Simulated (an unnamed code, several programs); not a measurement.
Ba₂SeS as one 4-atom ordering (R-3m) on the rocksalt lattice, relaxed with PBE in the unnamed code (plane waves, PAW): the symmetry is R-3m (No. 166, trigonal); a = 4.625 Å, c = 22.663 Å in the conventional setting, 34.99 Å³ an atom. S is surrounded by 6 Ba at 3.24 Å; Se is surrounded by 6 Ba at 3.31 Å; Ba is surrounded by 3 S at 3.24 Å and 3 Se at 3.31 Å. The cell was then scaled with its shape and fractional coordinates held, which makes it stiffer than a relaxed compression. No spin polarisation. The prototype was imposed, so other structures may be more stable.

```tsv
V (Å³/atom)	E (meV/atom)
32.890	17.13
33.939	4.07
34.989	0.00
37.088	13.59
```

(1) Pass a cubic E = c₀ + c₁u + c₂u² + c₃u³, with u = V − 34.727 Å³, through these points.

(2) Where is the minimum, and what bulk modulus follows?

(3) Predict the energy and the pressure at the withheld volume, 36.039 Å³.

Answers

(1) c₀ = 0.24, c₁ = -1.872, c₂ = 3.636, c₃ = -0.1900 (meV and Å³).

(2) dE/du = 0 at u = +0.263, so V₀ = 34.99 Å³. B = V₀ d²E/dV² = 34.99 × (2c₂ + 6c₃u) = 34.99 × 6.972 = 244 meV/Å³, and 1 meV/Å³ is 0.16022 GPa: 39 GPa. A third-order Birch-Murnaghan fit to all five points gives 35.00 Å³ and 39 GPa.

(3) With u = +1.312: E ≈ 3.61 meV and P = −dE/dV ≈ -1.07 GPa. The run gives 3.56 meV and, from its stress, -1.06 GPa.

Time and hardware: 5 of the runs behind this (PBE single point; inputs of 4 atoms) needed 3 to 3.7 s of wall time each (median 3.3 s), on 2 threads of Arm Neoverse V2. Launch command: `dft run input.yaml --threads 2 --pin off --max-ram 2764MiB --backend cpu --events-out ev --progress --plain --runs-dir out`. The hosts were shared with other jobs. The unnamed code was a development build.
